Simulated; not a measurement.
Equation of state of magnesium, omega (AlB2-type)

All numbers below come from an electronic-structure code, DFT, PBEsol, plane waves (420 eV) with PAW, scalar-relativistic. (PAW data from PBE, frozen cores regenerated.)

The cell is scaled uniformly from the relaxed one, with fractional coordinates and shape fixed. Energies are extrapolated to zero smearing, pressures are those at the given smearing. Magnetic state: spin not included.

```json
{"V (Å³/atom)": "20.097", "E − E₀ (meV/atom)": "43.5", "P (GPa)": "5.77"}
{"V (Å³/atom)": "21.011", "E − E₀ (meV/atom)": "17.7", "P (GPa)": "3.44"}
{"V (Å³/atom)": "21.925", "E − E₀ (meV/atom)": "3.9", "P (GPa)": "1.53"}
{"V (Å³/atom)": "22.838", "E − E₀ (meV/atom)": "0.0", "P (GPa)": "-0.03"}
{"V (Å³/atom)": "23.752", "E − E₀ (meV/atom)": "4.1", "P (GPa)": "-1.30"}
{"V (Å³/atom)": "24.665", "E − E₀ (meV/atom)": "14.9", "P (GPa)": "-2.35"}
{"V (Å³/atom)": "25.579", "E − E₀ (meV/atom)": "31.0", "P (GPa)": "-3.20"}
```

(1) Fit a third-order Birch-Murnaghan equation.

Answers

(1) V₀ = 22.80 Å³/atom, B₀ = 35 GPa, B₀′ = 4.0.

Run times: 7 timed runs behind this (PBEsol equation of state; inputs of 3 atoms) needed 1.7 to 2.1 s of wall time each (median 1.9 s), on 2 threads of AMD EPYC 7R43 (Zen 3). The hosts were shared, so the times are rough. The program was a development build.
